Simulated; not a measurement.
All numbers below come from an electronic-structure code, DFT PBE, scalar-relativistic, plane waves, PAW, and for the lanthanide a 4f-in-core norm-conserving potential. All cells share a 690 eV cutoff and Γ-centred k meshes spaced at most about 0.3 Å⁻¹ (about 0.25 or finer for metals, 2π included). No spin polarisation in the final relaxations.

All energies are static (0 K, no zero-point motion).

Compare these two cells of HoF2, each relaxed at this level.

1.

```
CELL_PARAMETERS angstrom
-2.03696 2.03696 2.56705
2.03696 -2.03696 2.56705
2.03696 2.03696 -2.56705
ATOMIC_POSITIONS crystal
Ho 0.00000 0.00000 0.00000
F 0.75000 0.25000 0.50000
F 0.25000 0.75000 0.50000
```

2.

```
CELL_PARAMETERS angstrom
5.01649 0.00000 0.00000
0.00000 5.01649 0.00000
0.00000 0.00000 3.95850
ATOMIC_POSITIONS crystal
Ho 0.00000 0.00000 0.00000
Ho 0.50000 0.50000 0.50000
F 0.31935 0.31935 0.00000
F 0.68065 0.68065 0.00000
F 0.18065 0.81935 0.50000
F 0.81935 0.18065 0.50000
```

Question: Which would you expect to be lower, and how large is the difference?

Answer: Cell 1 is lower, by 25 meV/atom. Cell 1 has space group I4/mmm (No. 139), 14.2 Å³/atom and no gap on its mesh; cell 2 has the rutile type, space group P4_2/mnm (No. 136), 16.6 Å³/atom and no gap. Counting F atoms around Ho (those within 1.25 times the shortest such distance or 1.15 times the sum of covalent radii, 1.27 where that leaves under three), cell 1 has Ho 8 and cell 2 has Ho 6. The denser one is the lower, and pressure would at first widen the difference. In cell 1, Ho is surrounded by 8 F at 2.41 Å; around F lie 4 Ho at 2.41 Å, 2 F at 2.57 Å and 4 F at 2.88 Å. In cell 2, around Ho lie 6 F at 2.27–2.36 Å; F is surrounded by 3 Ho at 2.27–2.36 Å and 1 F at 2.56 Å. Both come from invented guesses.

In I4/mmm an odd number of valence electrons (the lanthanide is held trivalent, its 4f shell in the core) allows no gap without spin; another valence of the lanthanide, a larger cell or a magnetic state could open one. Cells relaxed within their symmetry can be saddle points.

The lanthanide is trivalent by construction, without f bands, f moments or other valences.

Cost: of two of the runs behind this (PBE cell relaxation; inputs of 6 atoms), the shorter needed 90 s of wall time and the longer 6.3 min, on one thread of Arm Neoverse V1. Launch command: `dft run input.yaml --threads 1 --pin off --max-ram 2560MiB --backend cpu --events-out ev --progress --plain --runs-dir out`. The hosts were shared, so the times are rough. The program was a development build.
